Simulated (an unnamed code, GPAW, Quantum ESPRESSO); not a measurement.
# The valence band of CuI as photoemission sees it

Aim: the valence spectrum of CuI from He I to hard X-rays, and which orbitals make each feature.

Calculated with the unnamed code, Quantum ESPRESSO 7.5 and GPAW 26.7.0; DFT, PBEsol, plane-wave PAW, default files, scalar-relativistic, in the first sound run; inputs show where later runs differ.

The database entry behind the starting cell differs from later determinations by our own check (about 0.15 % long (mineral sample)), so it need not match the best structure at ambient conditions.

## Step 1: The structure

Symmetry: F-43m, No. 216, cubic system. Conventional cell: a = 6.063 Å, b = 6.063 Å, c = 6.063 Å, α = 90.00°, β = 90.00°, γ = 90.00°. Nearest to I lie 4 Cu at 2.63 Å. Nearest to Cu lie 4 I at 2.63 Å. Farther neighbours and most contacts between anions are not listed.

## Step 2: Self-consistent run, DOS and bands

The base run gives the projected DOS, from which the spectra are built. The DOS is taken on a denser mesh than the density.

input.yaml

```yaml
crystal:
  lattice:
    - [0.0, 3.0315, 3.0315]
    - [3.0315, 0.0, 3.0315]
    - [3.0315, 3.0315, 0.0]
  atoms:
    - { symbol: I, position: [0.0, 0.0, 0.0] }
    - { symbol: Cu, position: [0.75, 0.75, 0.75] }
kpoints:
  mp_grid: { grid: [8, 8, 8] }
  band_path:
    path:
      - [[0.0, 0.0, 0.0], [-0.5, -0.5, 0.0], [-0.375, -0.375, 0.25]]
      - [[-0.375, 0.0, 0.375], [0.0, 0.0, 0.0], [0.0, 0.0, 0.5], [-0.5, -0.25, 0.25], [-0.5, -0.5, 0.0]]
    npoints: 15
scf:
  occupations: { method: fermi_dirac, width: 0.02 }
  n_extra_bands: 8
hamiltonian:
  xc: pbesol
  pseudopotentials: { kind: paw }
output:
  forces: true
  stress: true
  dos:
    projected: true
    de: 0.05
    e_range: [-28, 12]
    nscf_kmesh: { grid: [14, 14, 14] }
  fatbands: true
```

On the command line:

```sh
$ dft run input.yaml --threads 4 --pin off --max-ram 8192MiB --backend cpu --events-out ev --progress --plain --runs-dir out
```

Numbers of over 12 decimals in the logs are rounded to 6 here.

What it wrote:

```text
scf.n_extra_bands = 8 over 18 filled bands (N_el = 36.0): the run solves 26 bands
Engine: dft, aarch64-unknown-linux-gnu
Pseudopotentials: kind: paw
Pseudopotential: I, paw, valence charge 17, recommended cutoff 420 eV (normal), I.paw
Pseudopotential: Cu, paw, valence charge 19, recommended cutoff 420 eV (normal), Cu.paw
Functional definition: PBEsol
  exchange = pbesol_x
  correlation = pbesol_c
Crystal: 2 atoms, lattice volume = 55.719 Å³
Basis set: ecut = 420 eV, 1067 PW (Γ), exchange–correlation on 60×60×60 points (8 copies of the dense FFT grid, shifted against one another)
Bands: 26, of which v1, the nominal top of the filled ones, is band 18 counted from 1 (17 counted from 0)
Symmetry: 24 space group operations
Space group: F-43m (ITA 216), of the structure as read, at distance tolerance 3.8e-5 Å
k-points: 29 of 512 (time reversal used)
Non-local potential: I, projectors of the file, l = 0: 2, l = 1: 2, l = 2: 2, l = 3: 2
Non-local potential: Cu, projectors of the file, l = 0: 3, l = 1: 2, l = 2: 3, l = 3: 1
PAW form: soft (Blöchl's): semilocal exchange-correlation on the pseudo side does not see the compensation charge
PAW frozen core: I, regenerated for the run's functional, and the local potential with it (the file was generated under x = pbe(κ = 0.804, μ = 0.219515), c = pbe(β = 0.066725))
PAW frozen core: Cu, regenerated for the run's functional, and the local potential with it (the file was generated under x = pbe(κ = 0.804, μ = 0.219515), c = pbe(β = 0.066725))
PAW one-centre angular grid: I, 590 points (default); XC on 64 Gauss nodes
PAW one-centre angular grid: Cu, 590 points (default); XC on 64 Gauss nodes
Initial density: superposition of atomic densities (neutral atoms: chi_scale 0, normalization atom), corrected by the library's trained network
Initial wavefunctions: pseudopotential atomic-orbital guess
Functional: x = pbesol(κ = 0.804, μ = 0.123457), c = pbesol(β = 0.046)
SCF iter   1: F=—  HF=-14021.265989 eV  |F-HF|=—  |Δ(HF+E_count)|=         —  Δρ=7.86e-3  dr2=2.02e-2  ethr=1.77e-3  ⟨swp⟩=6.3  Hψ=3785  notcnv=0
preconditioner: auto → none  [insulator: Δε(μ)=0.929 eV  Ē_g=11.629 eV  σ=0.020 eV  W_gap=1.00  n_scr=14 (ndim 8)  ℏωp=21.1 eV  f_vac=0.179  D(μ)=0.00/eV (n_scr^D=0)  ε∞_Penn≈4.3]
SCF iter   2: F=—  HF=-14021.269405 eV  |F-HF|=—  |Δ(HF+E_count)|=   3.42e-3  Δρ=9.93e-3  dr2=3.57e-2  ethr=5.60e-5  ⟨swp⟩=2.6  Hψ=1707  notcnv=0  defer=94
SCF iter   3: F=—  HF=-14021.260601 eV  |F-HF|=—  |Δ(HF+E_count)|=   8.80e-3  Δρ=1.81e-3  dr2=1.02e-3  ethr=5.60e-5  ⟨swp⟩=2.3  Hψ=1273  notcnv=0  defer=94
SCF iter   4: F=—  HF=-14021.260521 eV  |F-HF|=—  |Δ(HF+E_count)|=   8.02e-5  Δρ=4.01e-4  dr2=4.56e-5  ethr=2.84e-6  ⟨swp⟩=2.0  Hψ=1081  notcnv=0  defer=94
SCF iter   5: F=—  HF=-14021.260542 eV  |F-HF|=—  |Δ(HF+E_count)|=   2.05e-5  Δρ=2.43e-5  dr2=1.99e-7  ethr=1.27e-7  ⟨swp⟩=2.0  Hψ=877  notcnv=0  defer=94
SCF iter   6: F=-14021.260542 eV  HF=-14021.260542 eV  |F-HF|=2.60e-8  |Δ(HF+E_count)|=   2.73e-9  Δρ=7.91e-6  dr2=3.07e-8  ethr=2.78e-10  ⟨swp⟩=9.8  Hψ=4195  notcnv=0
SCF 1 converged in 6 iterations: F = -14021.260542 eV  dr2 = 3.07e-8
  greatest PAW one-centre occupation: 1.000 electrons in one spin orbital (limit 2), on the Cu atom at site 1 (counted from 0), in its partial waves of l = 0
NSCF: frozen V_eff on 92 k-points
NSCF: frozen V_eff on 104 k-points
SCF converged after 6 iterations
Free energy (F): -14021.260542 eV
Harris-Foulkes:  -14021.260542 eV  (|F-HF|=2.60e-8)
Internal energy: -14021.260542 eV  (E = F + TS)
E sigma→0 (E₀):  -14021.260542 eV
Fermi energy:    8.517591 eV
--- Per-component energies (eV) ---
  E_band       = -871.219284
  E_kinetic    = 489.664610
  E_local      = -7623.204080  (includes V_loc(G=0)·N_el)
  E_nonlocal   = 317.465556
  E_hartree    = 3538.002234
  E_xc         = -213.478849
  E_vxc        = -240.308065  (∫ρ·V_xc dr)
  E_paw        = -6376.197200  (= ΣΔE_a)
  E_vpaw       = -890.832566  (= ΣTr[D̂ρ^β])
  E_aug_tail   = 0.000297  (compensation charges beyond the density's cutoff)
  E_ewald      = -4154.131452
  E_core_change = 0.618344  (= ΣΔE_core)
  E_smearing   = -0.000000  (= −TS)
  E_closure    = 0.000000  (closes the sum)
  Σ components = -14021.260542   (vs F -14021.260542, Δ=0.00e0)
--- Forces (eV/Å), atoms counted from 1 ---
  atom   1  I     -0.00000000     0.00000000    -0.00000000
  atom   2  Cu     0.00000000     0.00000000    -0.00000000
  max |Σ_I F_I| component: 2.31e-17 eV/Å
--- Stress (GPa, compression-positive) ---
       -2.595942      -0.000000       0.000000
        0.000000      -2.595942       0.000000
        0.000000       0.000000      -2.595942
  P = ⅓ Tr σ = -2.5959 GPa (-25.959 kbar)
--- Band table (eV; the first three rows and the last of 29) ---
  k-point 0: bands = [... 14 lower, 6.1323, 8.0029, 8.0029, 8.0029, 9.0100, 12.8403, 12.8403, 12.8403, ... 4 higher]
  k-point 1: bands = [... 14 lower, 6.1260, 7.3638, 7.8857, 7.8857, 9.7267, 12.7256, 13.0596, 13.0596, ... 4 higher]
  k-point 2: bands = [... 14 lower, 6.1229, 6.7106, 7.6281, 7.6281, 10.1779, 13.3844, 13.3967, 13.3967, ... 4 higher]
  k-point 28: bands = [... 14 lower, 6.0759, 6.2150, 6.3850, 6.7288, 12.4713, 12.5648, 13.9386, 14.2952, ... 4 higher]
```

Elapsed: 11 s, on 4 threads of Arm Neoverse N1, shared host; peak memory 0.38 GiB; 41 s of CPU time.

Numbers from this step:

| Property | Result |
| --- | --- |
| free energy | -14021.2605 eV |
| Fermi energy | 8.518 eV |
| symmetry operations | 24 |
| pressure | -2.596 GPa |
| gap on the k-mesh | 1.007 eV |
| zero of energy | valence-band maximum |
| share of occupied states in no projected shell | 0.01 of the occupied states in the window |
| gap on the path | 1.007 eV |
| least direct gap on the path | 1.007 eV |
| valence top on path | 0 eV |

Electronic bands along the path, in eV, zero at the valence-band maximum; v1 is the highest filled band, c1 the lowest empty one:

```tsv
point	v4	v3	v2	v1	c1	c2	c3	c4
Γ	-1.87	0.00	0.00	0.00	1.01	4.84	4.84	4.84
0.53 of the way	-1.82	-1.17	-0.96	-0.96	3.12	3.27	6.91	6.96
X	-1.82	-1.78	-1.51	-1.51	2.60	2.84	9.05	9.70
0.47 of the way	-1.83	-1.80	-1.50	-1.45	2.77	3.25	8.39	9.02
U	-1.84	-1.73	-1.53	-1.26	3.01	4.56	7.45	7.83
jump to K	-1.84	-1.73	-1.53	-1.26	3.01	4.56	7.45	7.83
0.53 of the way	-1.85	-1.29	-1.00	-0.34	2.92	4.80	5.52	5.55
Γ	-1.87	0.00	0.00	0.00	1.01	4.84	4.84	4.84
0.53 of the way	-1.88	-1.36	-0.41	-0.41	2.18	5.42	5.42	5.55
L	-1.84	-1.80	-0.72	-0.72	2.07	5.38	5.38	7.23
0.53 of the way	-1.86	-1.74	-1.36	-1.04	3.54	4.57	6.14	7.43
W	-1.93	-1.79	-1.62	-1.27	4.47	4.56	5.94	6.29
0.47 of the way	-1.90	-1.79	-1.58	-1.35	3.38	3.54	7.58	7.68
X	-1.82	-1.78	-1.51	-1.51	2.60	2.84	9.05	9.70
```

Of the projections kept (I s, I p, Cu s, Cu d, not projected), the largest for each band there; the rest of the weight can lie on other orbitals:

```tsv
point	v4	v3	v2	v1	c1	c2	c3	c4
Γ	Cu d 1.00	Cu d 0.52	Cu d 0.52	Cu d 0.52	Cu s 0.76	not projected 1.00	not projected 1.00	not projected 1.00
X	Cu d 0.91	Cu d 1.00	Cu d 0.85	Cu d 0.85	not projected 0.97	Cu s 0.43	not projected 0.71	not projected 0.98
U	Cu d 1.00	Cu d 0.93	Cu d 0.91	Cu d 0.78	not projected 0.64	not projected 0.55	not projected 0.85	not projected 0.98
K	Cu d 1.00	Cu d 0.93	Cu d 0.91	Cu d 0.78	not projected 0.64	not projected 0.55	not projected 0.85	not projected 0.98
Γ	Cu d 1.00	Cu d 0.52	Cu d 0.52	Cu d 0.52	Cu s 0.76	not projected 1.00	not projected 1.00	not projected 1.00
L	Cu d 1.00	Cu d 0.96	Cu d 0.61	Cu d 0.61	Cu s 0.59	not projected 0.98	not projected 0.98	not projected 0.94
```

The DOS has structure finer than the step of the table below, so its rows give means over 1 eV, whole bins alone (the curve runs from -15.5 to 9.89 eV). Peaks (eV: height): total -13.4: 5.94, -5.2: 4.88, -3.7: 14.0, -1.9: 23.2; Cu 3d -3.7: 4.31, -1.9: 22.8; I 5p -5.2: 3.45, -3.7: 9.52; Cu 4s -13.5: 0.290, -5.2: 1.16, 3.2: 0.961; Cu 4p* 4.7: 1.85, 5.7: 2.39, 7.4: 1.44, 9.0: 2.09.

* holds the states left over by the projection beside any projected weight of its own. Table of DOS by E, zero at the valence-band maximum; means over each step; values in states/eV/cell:

```tsv
E (eV)	total	Cu 3d	I 5p	Cu 4s	Cu 4p*	I 5s
-15	0	0	0	0	0	0
-14	0.826	0.00821	0.00239	0.0964	1.7e-4	0.718
-13	1.17	0.0207	0.00161	0.0372	3.4e-4	1.11
-12	0	0	0	0	0	0
-11	0	0	0	0	0	0
-10	0	0	0	0	0	0
-9	0	0	0	0	0	0
-8	0	0	0	0	0	0
-7	0	0	0	0	0	0
-6	0.103	0.00273	0.0765	0.0220	7.1e-4	6.0e-4
-5	1.84	0.114	1.31	0.373	0.0148	0.0232
-4	4.06	1.09	2.87	0.0439	0.0444	0.00453
-3	0	0	0	0	0	0
-2	5.89	5.69	0.0910	0.0325	0.0520	0.0193
-1	3.74	2.77	0.840	0.0338	0.0670	0.0256
0	0.375	0.211	0.155	0.00248	0.00546	0.00109
1	0.00631	1.3e-4	6.6e-4	0.00424	9.1e-5	0.00119
2	0.233	0.00303	0.0396	0.137	0.0306	0.0228
3	1.57	0.0246	0.256	0.608	0.628	0.0487
4	1.02	0.0106	0.127	0.257	0.619	0.00863
5	1.53	0.00920	0.0701	0.109	1.34	0.00321
6	1.81	0.00932	0.0432	0.0548	1.70	0.00281
7	1.28	0.00536	0.0275	0.0511	1.19	0.00166
8	1.17	0.00346	0.0184	0.0350	1.11	0.00107
9	1.66	0.00326	0.0172	0.0333	1.61	0.00125
```

Sums over each group's atoms; a table of it gives point samples, which can step over narrow peaks. The DOS of the group by E, zero at the valence-band maximum; values in states/eV:

```tsv
E (eV)	Cu2: Cu 3d	I1: I 5p	Cu2: Cu 4s	I1: I 5s
-15	0	0	0	0
-14	0.00123	7.7e-4	0.0642	0.272
-13	0	0	0	0
-12	0	0	0	0
-11	0	0	0	0
-10	0	0	0	0
-9	0	0	0	0
-8	0	0	0	0
-7	0	0	0	0
-6	0	0	0	0
-5	0.101	0.792	0.209	0.0260
-4	0.615	2.12	0.0521	0.00445
-3	0	0	0	0
-2	6.92	0.0356	0.0280	0.00611
-1	2.79	1.00	0.0359	0.0234
0	0.0817	0.0708	2.7e-4	1.1e-4
1	0	5.8e-5	7.7e-4	2.3e-4
2	0.00192	0.0222	0.0813	0.0166
3	0.0308	0.288	0.670	0.0543
4	0.00838	0.103	0.204	0.00555
5	0.00879	0.0704	0.110	0.00313
6	0.00943	0.0479	0.0658	0.00305
7	0.00539	0.0298	0.0577	0.00173
8	0.00334	0.0172	0.0340	0.00107
9	0.00341	0.0187	0.0385	0.00173
```

This run's widths, added to any smearing of the DOS itself: Gaussian 0.3 eV, Lorentzian 0.05 eV plus 0.03 an eV of depth. Table of intensity by binding energy, zero at the valence-band maximum; values in % of the maximum within 13 eV:

```tsv
binding energy (eV)	21.2 eV	150 eV	1486.7 eV	5950 eV	9251.7 eV
-1.0	0.274	0.221	0.329	0.297	0.298
-0.5	0.449	0.366	0.535	0.464	0.458
0.0	3.21	1.68	2.95	3.12	3.05
0.5	17.5	9.89	16.7	16.9	16.5
1.0	31.7	27.1	38.1	29.9	28.5
1.5	25.5	47.6	52.6	22.1	19.3
2.0	24.0	71.2	70.8	14.6	9.04
2.5	2.37	2.96	3.63	2.13	1.95
3.0	3.99	1.39	3.09	4.01	3.98
3.5	50.3	9.64	31.9	50.1	50.0
4.0	59.7	8.07	35.3	60.7	61.0
4.5	28.8	2.76	16.5	30.6	31.2
5.0	28.4	1.69	16.6	33.8	35.2
5.5	27.6	1.13	15.7	32.7	34.0
6.0	2.98	0.226	1.79	3.57	3.73
6.5	1.08	0.129	0.712	1.38	1.46
7.0	0.606	0.0927	0.439	0.853	0.930
7.5	0.398	0.0725	0.324	0.648	0.729
8.0	0.285	0.0598	0.266	0.561	0.653
8.5	0.215	0.0513	0.239	0.537	0.645
9.0	0.169	0.0456	0.231	0.557	0.688
9.5	0.137	0.0422	0.240	0.622	0.787
10.0	0.113	0.0410	0.269	0.742	0.957
10.5	0.0953	0.0423	0.326	0.949	1.24
11.0	0.0814	0.0474	0.431	1.31	1.73
11.5	-	0.0598	0.637	2.00	2.66
12.0	-	0.0904	1.10	3.54	4.73
12.5	-	0.187	2.50	8.16	10.9
13.0	-	0.743	10.5	34.4	46.3
13.5	-	2.12	30.5	100	135
14.0	-	0.712	10.4	34.1	45.7
14.5	-	0.183	2.56	8.37	11.2
15.0	-	0.0824	1.08	3.52	4.71
15.5	-	-	-	-	-
```

Maxima picked by a test of local sharpness, so broad peaks and shoulders can be missing; peaks within 0.45 eV of a curve's cut are left out. Valence peaks, by row:

```tsv
photon energy (eV)	binding energy (eV)	height (% of the maximum within 13 eV)	main shell	its share (%)
21.2	5.28	44.45	I 5p	98.73
21.2	3.73	100	I 5p	95.12
21.2	1.83	34.45	Cu 3d	88.02
21.2	1.08	31.85	I 5p	71.37
150	3.68	16.93	Cu 3d	94.3
150	1.83	100	Cu 3d	99.9
1487	13.48	30.95	I 5s	97.05
1487	5.28	25.4	I 5p	83.16
1487	3.73	61.52	I 5p	74.42
1487	1.83	100	Cu 3d	97.25
5950	13.48	101.8	I 5s	98.45
5950	5.28	52.96	I 5p	84.47
5950	3.73	100	I 5p	96.95
5950	1.78	22.17	Cu 3d	66.47
5950	1.03	30.02	I 5p	79.01
9252	13.48	136.8	I 5s	98.69
9252	5.28	55.07	I 5p	82.23
9252	3.73	100	I 5p	98.15
9252	0.9804	28.58	I 5p	85.22
```

Shapes are the site's partial DOS without matrix elements, which overweights lines from ligand s bands. The intensity, Cu L-alpha by emission energy less the core level's binding energy, zero at the valence-band maximum; read off at these points:

```tsv
emission energy less the core level's binding energy (eV)	intensity, Cu L-alpha (% of the unpolarised maximum)
-15.50	0.144
-15.00	0.172
-14.50	0.233
-14.00	0.360
-13.50	0.480
-13.00	0.422
-12.50	0.310
-12.00	0.270
-11.50	0.271
-11.00	0.289
-10.50	0.318
-10.00	0.357
-9.50	0.405
-9.00	0.468
-8.50	0.547
-8.00	0.653
-7.50	0.798
-7.00	1.01
-6.50	1.35
-6.00	2.03
-5.50	3.36
-5.00	5.53
-4.50	9.83
-4.00	16.8
-3.50	18.7
-3.00	19.1
-2.50	41.2
-2.00	88.2
-1.71	99.9
-1.50	94.6
-1.00	61.6
-0.50	32.2
0.00	14.2
0.50	6.35
1.00	3.53
```

Recipe: projected DOS times atomic cross section and asymmetry factor (linear light, 0° from the polarisation), occupied states only, Fermi edge at 77 K, a Lorentzian width of 0.05 eV growing by 0.03 eV per eV of binding energy, and a resolution of 0.3 eV. Curves are cut 10 eV under the photon energy, above any shell that the free atom's threshold puts out of reach, or at the lower edge of the window: 11.2 eV at 21.2 eV, 15.5 eV at 150 eV, 15.5 eV at 1486.7 eV, 15.5 eV at 5950 eV and 15.5 eV at 9251.7 eV. A star in tables and legends marks shells that hold the states left over by the projection (1.0 % of the filled ones), a stand-in for orbitals that the files don't project on. Matrix elements of the solid and inelastic losses aren't modelled, nor non-dipole terms, which matter above 3 keV.

How the area divides among the shells (%):

```tsv
shell	21.2 eV	150 eV	1486.7 eV	5950 eV	9251.7 eV
I 5s	0.0	2.0	16.7	40.1	48.1
I 5p	82.3	1.4	33.7	51.4	46.4
Cu 4s	0.1	0.3	1.7	3.0	3.1
Cu 3d	17.5	96.3	47.8	5.5	2.3
```

Cross sections used, in Mb an electron:

```tsv
shell	21.2 eV	150 eV	1486.7 eV	5950 eV	9251.7 eV
I 5s	-	0.030	9.6e-4	7.1e-5	2.8e-5
I 5p	1.9	0.016	7.5e-4	3.8e-5	1.2e-5
Cu 4s	0.027	0.011	2.8e-4	1.5e-5	5.4e-6
Cu 3d	0.80	0.44	8.0e-4	3.7e-6	5.7e-7
```

At this level the gap is 1.01 eV on the path.

[end of part 1 of 9]

[Logs are printed without paths, hosts, clocks, repeated set-up lines and the standing remarks that a program may print on its own settings, such as how far it seeks lower states.]

[Hosts, paths, dates, database ids (printed as entryN), source tags and the programs' standing remarks are cut or masked in the printed files.]

[Maps of the electrostatic potential energy from the unnamed code leave out the sawtooth potential of an applied field or a dipole correction, so their vacuum need not be flat; work functions include it.]

[Peak lists hold at most the 14 tallest peaks of each spectrum; further lines can be left out.]
